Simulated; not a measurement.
A plane-wave DFT run (scalar-relativistic PAW potentials unless the input names others): input and command.

```yaml
crystal:
  lattice:
    - [3.4343599703, 0.0, 0.0]
    - [-1.7171799851, 2.97424298, 0.0]
    - [0.0, 0.0, 32.0]
  atoms:
    - { symbol: Mo, position: [0.0, 0.0, 0.5] }
    - { symbol: Te, position: [0.3333333333, 0.6666666667, 0.5576255755] }
    - { symbol: Te, position: [0.3333333333, 0.6666666667, 0.4423744245] }
  periodic: [true, true, false]
basis:
  ecutwfc: 420
kpoints:
  mp_grid: { grid: [12, 12, 1] }
hamiltonian:
  xc: lda
  dispersion: d3bj
scf:
  occupations: { method: gaussian, width: 0.02 }
  algorithm: density_mixing
output:
  forces: true
  eigenvalues: true
  stress: true
```

```bash
dft run input.yaml --threads 1 --pin off --max-ram 2560MiB --backend cpu --events-out ev --progress --plain --runs-dir out
```

Abridged log:
```
Warning: the engine holds no damping parameters fitted to this dispersion correction and functional, so the run takes those fitted to pbe (hamiltonian.dispersion, under Limitations)
Basis set: ecut = 420 eV, 6347 PW (Γ)
Bands: 28, of which v1, the nominal top of the filled ones, is band 23 counted from 1 (22 counted from 0)
Symmetry: 12 space group operations
k-points: 19 of 144 (time reversal used)
SCF iter   1: F=—  HF=-18499.192510 eV  |F-HF|=—  |Δ(HF+E_count)|=         —  Δρ=3.84e-3  dr2=2.85e-2  ethr=1.77e-3  ⟨swp⟩=17.5  Hψ=4318  notcnv=0
SCF iter   2: F=—  HF=-18499.189692 eV  |F-HF|=—  |Δ(HF+E_count)|=   2.82e-3  Δρ=2.06e-3  dr2=2.06e-2  ethr=6.20e-5  ⟨swp⟩=3.9  Hψ=1215  notcnv=0  defer=19
SCF iter   3: F=—  HF=-18499.192272 eV  |F-HF|=—  |Δ(HF+E_count)|=   2.58e-3  Δρ=2.07e-3  dr2=4.22e-2  ethr=4.49e-5  ⟨swp⟩=4.5  Hψ=1133  notcnv=0  defer=19
SCF iter   4: F=—  HF=-18499.188171 eV  |F-HF|=—  |Δ(HF+E_count)|=   4.10e-3  Δρ=2.58e-4  dr2=1.27e-4  ethr=4.49e-5  ⟨swp⟩=3.1  Hψ=837  notcnv=0  defer=19
SCF iter   5: F=—  HF=-18499.188106 eV  |F-HF|=—  |Δ(HF+E_count)|=   6.50e-5  Δρ=7.54e-5  dr2=1.34e-5  ethr=2.77e-7  ⟨swp⟩=4.6  Hψ=1396  notcnv=0  defer=19
SCF iter   6: F=—  HF=-18499.188109 eV  |F-HF|=—  |Δ(HF+E_count)|=   2.97e-6  Δρ=1.83e-5  dr2=1.18e-6  ethr=2.91e-8  ⟨swp⟩=2.4  Hψ=838  notcnv=0  defer=19
SCF iter   7: F=-18499.188110 eV  HF=-18499.188110 eV  |F-HF|=2.72e-8  |Δ(HF+E_count)|=   8.65e-7  Δρ=3.12e-6  dr2=5.56e-8  ethr=2.17e-10  ⟨swp⟩=17.1  Hψ=3595  notcnv=0
SCF 1 converged in 7 iterations: F = -18499.188110 eV  dr2 = 5.56e-8
SCF converged after 7 iterations
Free energy (F): -18499.188110 eV
Harris-Foulkes:  -18499.188110 eV  (|F-HF|=2.72e-8)
Internal energy: -18499.188110 eV  (E = F + TS)
E sigma→0 (E₀):  -18499.188110 eV
Fermi energy:    -4.436106 eV
  E_disp       = -1.243404  (pairwise vdW)
--- Forces (eV/Å), atoms counted from 1 ---
  atom   1  Mo     0.00000000     0.00000000     0.00000000
  atom   2  Te     0.00000000     0.00000000    -0.65055677
  atom   3  Te     0.00000000     0.00000000     0.65055677
--- 2D stress c σ (N/m, compression-positive) ---
       -1.925603       0.000000       0.000000
        0.000000      -1.925603       0.000000
        0.000000       0.000000       0.000000
  P = ½ c Tr σ = -1.9256 N/m
  ° read free of the cell's end (the report's vacuum.weakly_bound_levels)
```

Apart from outputs, empty bands and the relaxation, which only the reference makes, the input differs from a reference run on usual settings in hamiltonian.xc: "pbe" → "lda"; scf.algorithm: not typed → "density_mixing". The reference, at the same geometry, ended its own course with largest force 0.002 eV/Å, gap on the mesh 1.19 eV. This run converged in 7 SCF iterations with a total energy on another zero, largest force 0.651 eV/Å, gap on the mesh 1.18 eV.

The run took 11 s on 1 thread of Intel(R) Xeon(R) 6975P-C (Granite Rapids) (shared host), peak memory 0.53 GiB.